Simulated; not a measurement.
The polar optical mode of BaO at 2.2 GPa, worked through

Computed with DFT LDA, scalar-relativistic, plane waves, PAW. Plane waves to 420 eV; Γ-centred k mesh 8×8×8; fixed occupations. No spin polarisation. Phonons by linear response, acoustic sum rule imposed.

The cell is fixed (symmetry leaves no force on the atoms) and stands under 2.2 GPa:
```
Ba O
1.0
     0.00000    2.86500    2.86500
     2.86500    0.00000    2.86500
     2.86500    2.86500    0.00000
Ba O
1 1
Cartesian
  0.0000 0.0000 0.0000
  1.4325 1.4325 1.4325
```

The cell is the ideal cubic zincblende prototype; this isn't the usual structure of the compound. Spin–orbit coupling is left out, which matters for heavy elements.

Linear response gives ν_TO = 304.6 cm⁻¹, Born charges ±2.499 e (positive on Ba) and ε∞ = 4.045. The primitive cell holds 47.033 Å³, and the masses are 137.327 and 15.999 amu.

Problem. Find ν_LO and the static dielectric constant.

Solution. The long-wave field adds a restoring force: ω_LO² − ω_TO² = Z*²e²/(ε_vac ε∞ μV). In these units ν_LO² − ν_TO² = 4.92064×10⁷ Z*²/(μ V ε∞) cm⁻², with μ = m₁m₂/(m₁ + m₂) = 14.330 amu: 112732 cm⁻². So ν_LO = √(304.6² + 112732) = 453.3 cm⁻¹, and the run gives 453.3. Lyddane–Sachs–Teller then gives ε0 = ε∞ (ν_LO/ν_TO)² = 8.96, against 8.96 in the run (it forms both from the same three quantities, so the match checks the arithmetic only). Between ν_TO and ν_LO the dielectric function is negative and an undamped crystal reflects fully: a reststrahlen band from 22.1 to 32.8 μm.

Problem. What do the Clausius–Mossotti polarisability and the Szigeti charge come to?

Solution. With the Lorentz local field, α = (3V/4π)(ε∞ − 1)/(ε∞ + 2) = 5.66 Å³ for the pair, and e_S = 3Z*/(ε∞ + 2) = 1.24 e. The Born charge includes the electrons' response to the dipole's own local field, and e_S takes that enhancement out. The Lorentz field assumes point-like polarisable ions, a poor picture once ε∞ is this large, since the electron clouds then overlap or are shared, so both numbers are formal here.

Problem. How strongly does a slow electron couple to the LO mode?

Solution. For one isotropic parabolic band, Fröhlich's constant is α_F = (1/ε∞ − 1/ε0) √(m* Ry/ħω_LO), with Ry = 13.606 eV, ħω_LO = 56.2 meV and m* in free-electron masses: α_F = 0.1356 × 15.56 × √m* = 2.11 √m*. The band mass isn't part of this run; for m* = 0.1, 0.3 and 1 it gives 0.67, 1.16, 2.11. In weak coupling the polaron lies α_F ħω_LO below the band edge (65 meV at m* = 0.3) with a mass m*(1 + α_F/6); past α_F of about 5 or 6 that expansion fails. A semilocal functional's ε∞ tends to be too large, which taken alone lowers α_F.

Cost: 1 run of about 0.26 core-minutes, on Intel Xeon 6975P-C (Granite Rapids) (shared hosts).